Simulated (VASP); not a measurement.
Mg₂Sn (antifluorite): gaps by functional in VASP

```
Sn Mg
1.0
     0.00000    3.37994    3.37994
     3.37994    0.00000    3.37994
     3.37994    3.37994    0.00000
Sn Mg
1 2
Direct
  0.00000 0.00000 0.00000
  0.25000 0.25000 0.25000
  0.75000 0.75000 0.75000
```

All runs share this cell. Band v is the last that the valence electrons fill when counted band by band, and c is the next. A negative gap between them is a band overlap, as in a metal.

```tsv
level	gap (eV)	least direct gap (eV)	pressure (GPa)
PBE	-0.16	1.42	0.9
r²SCAN	0.17	2.00	-0.2
LDA	-0.19	1.30	-2.1
PBEsol	-0.13	1.36	-0.4
PBE with spin–orbit coupling	-0.32	1.27	–
```

Cost: 5 timed runs behind this (inputs of 3 atoms) took 22 to 91 s of wall time each (median 27 s), on one MPI rank of Intel Xeon Platinum 8488C. The hosts were shared with other jobs, which can slow a run.
